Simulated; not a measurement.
Computed with an electronic-structure code (plane waves, PAW, 420 eV cutoff): PBEsol, scalar-relativistic, no spin polarisation, 10×10×10 k-mesh, Gaussian smearing of 0.05 eV; PAW files: the program's generated set soft_2.

A compound XSi has these computed properties.

- Space group: Pm-3m (No. 221)
- Conventional cell: a = 3.281 Å, b = 3.281 Å, c = 3.281 Å, α = 90.00°, β = 90.00°, γ = 90.00°
- Volume: 17.66 Å³/atom
- Band gap: zero (metallic)
- Density of states at the Fermi level: about 1 states/(eV·atom)
- Formation energy from the elements (0 K, uncorrected): -0.43 eV/atom
- Bulk modulus (Birch–Murnaghan): 128 GPa
- Pressure derivative B0′: 3.8

Sites: X on 1a, Si on 1b.

Which element is X?
A. Sr
B. Zr
C. Y
D. Nb

B. X is Zr, so the compound is ZrSi.

This is a trial structure; measured cells of the compound in the Crystallography Open Database are in space groups Pnma, Cmcm.

A displaced or strained copy of the relaxed cell lay 0.9 meV/atom lower, so on this mesh the structure isn't a minimum; in a metal a finer mesh can change so small a difference.

Run times: 6 of the runs behind this (PBEsol single point; inputs of 2 atoms) took 0.5 to 1.6 s of wall time each (median 0.58 s), on 4 threads (processor not recorded). Launch command: `dft run input.yaml --threads 4 --pin off --max-ram 4096MiB --backend cpu --events-out ev --progress --plain --runs-dir out`. The program was a development build.
